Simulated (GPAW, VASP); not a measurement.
Given: the input of a run of VASP 6.6.1 on ReSe2. The cell comes from a database or a generator and needn't be the stable form of this composition.

The input INCAR:

```
SYSTEM = ReSe2
ALGO     = Normal         ! electronic algorithm
EDIFF    = 1E-6           ! SCF threshold, eV
ENCUT    = 520            ! plane-wave cutoff, eV
GGA      = PS             ! functional
ISIF     = 2              ! what is computed and relaxed
ISMEAR   = 0              ! smearing method
ISPIN    = 2              ! spin polarisation
LASPH    = .TRUE.         ! aspherical terms in the spheres
LCHARG   = .FALSE.        ! write CHGCAR
LMAXMIX  = 4              ! l up to which the mixer works
LORBIT   = 11             ! projections on sites
LREAL    = .FALSE.        ! projectors in reciprocal space
LWAVE    = .FALSE.        ! write WAVECAR
MAGMOM   = 1 0 0          ! initial moments
NBANDS   = 20             ! bands
NELM     = 60             ! most SCF steps
PREC     = Accurate       ! precision mode
SIGMA    = 0.05           ! smearing width, eV
```

Contents of KPOINTS:

```
k-points
0
G
  6 6 3
  0 0 0
```

POSCAR

```
ReSe2
1.0
    3.7207604200      0.0000000000      0.0000000000
   -1.8603802100      3.2222730500      0.0000000000
    0.0000000000      0.0000000000      6.0023587900
Re Se
1 2
Direct
    0.0000000000      0.0000000000      0.0000000000
    0.3333333333      0.6666666667      0.2520000000
    0.6666666667      0.3333333333      0.7480000000
```

Potentials or basis: VASP PAW PBE potentials, release 64 (Re, Se).

Run with:

```bash
$ cat potpaw_PBE.64/Re/POTCAR potpaw_PBE.64/Se/POTCAR > POTCAR
$ mpirun -np 1 vasp_std > vasp.out
```

Problem. What does the same run look like in GPAW 26.7.0 (ASE script)? Potentials or basis there: PAW data sets generated for this functional, cutoff 600 eV.

Solution. As run (cutoffs and basis follow the program's own potentials, and thresholds, step limits or extra output files can differ):

Contents of run.py:

```python
from ase.dft.bandgap import bandgap
from ase.io import read, write
from ase.units import Bohr, GPa
from gpaw import GPAW, PW, setup_paths
from gpaw.elf import elf_from_dft_calculation

setup_paths.insert(0, '.')

atoms = read('POSCAR')
atoms.set_initial_magnetic_moments([1.0, 0.0, 0.0])

calc = GPAW(mode=PW(600),
            xc='PBEsol',
            kpts={'size': (6, 6, 3), 'gamma': True},
            occupations={'name': 'methfessel-paxton', 'order': 0, 'width': 0.05},
            nbands=25,
            convergence={'density': 1e-05, 'energy': 1e-05},
            maxiter=150,
            txt='gpaw.txt')
atoms.calc = calc
energy = atoms.get_potential_energy()
forces = atoms.get_forces()
stress = atoms.get_stress()
calc.write('gs.gpw')
write('result.traj', atoms)
print(f'Energy: {energy:.6f} eV')
print('Forces (eV/A):')
print(forces.round(4))
print('Stress (GPa):', (stress / GPa).round(3))
print('Moments:', calc.get_magnetic_moments().round(3))
print('Fermi level:', round(calc.get_fermi_level(), 4), 'eV')
print(f'Gap: {bandgap(calc)[0]:.4f} eV, direct: {bandgap(calc, direct=True)[0]:.4f} eV')

# fields on the real-space grid
write('density.cube', atoms, data=calc.get_pseudo_density() * Bohr**3)
write('potential.cube', atoms, data=calc.get_electrostatic_potential())
write('spin.cube', atoms, data=(calc.get_pseudo_density(spin=0) - calc.get_pseudo_density(spin=1)) * Bohr**3)
write('elf.cube', atoms, data=elf_from_dft_calculation(calc).data)
```

POSCAR

```
ReSe2
1.0
    3.7207604221      0.0000000000      0.0000000000
   -1.8603802111      3.2222730469      0.0000000000
    0.0000000000      0.0000000000      6.0023587900
Re Se
1 2
Direct
    0.0000000000      0.0000000000      0.0000000000
    0.3333333333      0.6666666667      0.2520000000
    0.6666666667      0.3333333333      0.7480000000
```

Potentials or basis: PAW data sets generated in the run's folder for this functional, pw.

Run with:

```console
$ gpaw-setup -f PBEsol Re Se
$ OMP_NUM_THREADS=1 python run.py
```

Both were run:

|  | VASP | GPAW |
| --- | --- | --- |
| Pressure | -13.6 GPa | -13.8 GPa |
| Largest force | 1.316 eV/Å | 1.341 eV/Å |
| Net moment | 0.93 μB per cell | 0.93 μB per cell |

The potentials hold 19 and 25 valence electrons a cell.

VASP's potentials were made for PBE.

The magnetic state is the one that the start led to; the real crystal's order can differ.

The cell lies far from this level's equilibrium.

Pressure is positive in compression.

Wall times: PBEsol single point in GPAW, 47 s on one thread of Arm Neoverse V2. The times give a sense of scale, and aren't a controlled comparison. The hosts were shared, so the times are rough.
